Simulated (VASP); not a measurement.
# Settings for GaAs: change of the density on joining parts

GaAs, F-43m (no. 216), 2 atoms in the cell. PBE, change of the density when parts are joined; PAW potentials As, Ga_d (PBE set). VASP 6.6.1.

Wanted: electrons moved within 0.01 per cell; change half way within 0.002 e/Å³.

Parts: the As atoms and the rest.

The series start from Cutoff ENCUT (eV): 500; k mesh: 6 × 6 × 6; PREC: Accurate. Each series keeps the choices made before it, and each single choice may use up half of a tolerance. Times cover all steps of a run.

## Cutoff ENCUT (eV)

| Cutoff ENCUT (eV) | Electrons moved (per cell) | Change half way, largest deviation (e/Å³) | Time (s) |
|---|---|---|---|
| 250 | 0.578 | 0.0018 | 11 |
| 300 | 0.578 | 0.0010 | 11 |
| 350 | 0.578 | 0.0007 | 11 |
| 400 | 0.578 | 0.0005 | 17 |
| 500 | 0.578 | 0.0002 | 21 |
| 600 | 0.578 | 0.0001 | 21 |
| 750 (reference) | 0.578 | 0.0000 | 31 |

Chosen: 350, the loosest value from which every tighter one stays within half of the tolerance.

## k mesh

| k mesh | Electrons moved (per cell) | Change half way, largest deviation (e/Å³) | Time (s) |
|---|---|---|---|
| 3 × 3 × 3 | 0.684 | 0.0169 | 8.7 |
| 4 × 4 × 4 | 0.607 | 0.0057 | 9.7 |
| 5 × 5 × 5 | 0.586 | 0.0023 | 10 |
| 6 × 6 × 6 | 0.578 | 0.0012 | 11 |
| 7 × 7 × 7 | 0.576 | 0.0007 | 13 |
| 9 × 9 × 9 | 0.574 | 0.0001 | 15 |
| 12 × 12 × 12 (reference) | 0.574 | 0.0000 | 23 |

Chosen: 7 × 7 × 7.

## PREC

| PREC | Electrons moved (per cell) | Change half way, largest deviation (e/Å³) | Time (s) |
|---|---|---|---|
| Accurate | 0.576 | 0.0000 | 13 |
| Normal | 0.576 | 0.0000 | 9.6 |
| Single | 0.577 | 0.0001 | 9.3 |

Chosen: Accurate; no other choice that stays within half of the tolerance saves 30 % of the time.

## All choices together

| Input | Electrons moved (per cell) | Change half way, largest deviation (e/Å³) |
|---|---|---|
| program defaults but ENCUT = 400, k points 0.5 per Å apart (naive) | 0.607 | 0.0051 |
| chosen settings | 0.576 | 0.0002 |
| reference settings throughout | 0.574 | 0.0000 |

The tolerance is met.

Values of the reference run: Change half way: 0.1459, -0.00898, 0.00836 e/Å³.

## The input

INCAR.step1:
```
SYSTEM = GaAs
PREC = Accurate
ENCUT = 350
EDIFF = 1E-6
ISMEAR = 0
SIGMA = 0.02
LASPH = .TRUE.
LREAL = .FALSE.
ALGO = Normal
NELM = 120
LWAVE = .FALSE.
LCHARG = .TRUE.
NBANDS = 16
KPAR = 2
GGA = PE
```

INCAR.step2, as INCAR.step1 but for:
```
- SIGMA = 0.02
- NBANDS = 16
+ SIGMA = 0.05
```

KPOINTS:
```
Automatic mesh
0
Gamma
  7 7 7
  0 0 0
```

POSCAR.step1:
```
GaAs
1.0
    0.0000000000      2.8268500000      2.8268500000
    2.8268500000      0.0000000000      2.8268500000
    2.8268500000      2.8268500000      0.0000000000
As Ga
1 1
Direct
    0.7500000000      0.7500000000      0.7500000000
    0.0000000000      0.0000000000      0.0000000000
```

POSCAR.step2:
```
As
1.0
    0.0000000000      2.8268500000      2.8268500000
    2.8268500000      0.0000000000      2.8268500000
    2.8268500000      2.8268500000      0.0000000000
As
1
Direct
    0.7500000000      0.7500000000      0.7500000000
```

POSCAR.step3:
```
Ga
1.0
    0.0000000000      2.8268500000      2.8268500000
    2.8268500000      0.0000000000      2.8268500000
    2.8268500000      2.8268500000      0.0000000000
Ga
1
Direct
    0.0000000000      0.0000000000      0.0000000000
```

Commands (each step's output is kept before the next begins):
```
cat potpaw_PBE.64/As/POTCAR potpaw_PBE.64/Ga_d/POTCAR > POTCAR
cp INCAR.step1 INCAR
cp POSCAR.step1 POSCAR
mpirun -np 2 vasp_std > vasp.out
cat potpaw_PBE.64/As/POTCAR > POTCAR
rm WAVECAR CHGCAR CHG
cp INCAR.step2 INCAR
cp POSCAR.step2 POSCAR
mpirun -np 2 vasp_std > vasp.out
cat potpaw_PBE.64/Ga_d/POTCAR > POTCAR
rm WAVECAR CHGCAR CHG
cp POSCAR.step3 POSCAR
mpirun -np 2 vasp_std > vasp.out
```

Limits: the parts are computed at the places that they have in the crystal, without relaxing.

The chosen input took VASP 6.6.1 13 s on 2 cores (Intel Xeon Platinum 8259CL @ 2.50GHz (Skylake/Cascade Lake)), a shared host.

## An input that fails: ENCUT = 300 for the parts alone (steps 2 and 3), whose density grids then differ from the whole's

It ends without the result that was asked for.

Changes against the starting input:
```
(steps 2 and 3)
- ENCUT = 500
+ ENCUT = 300
```
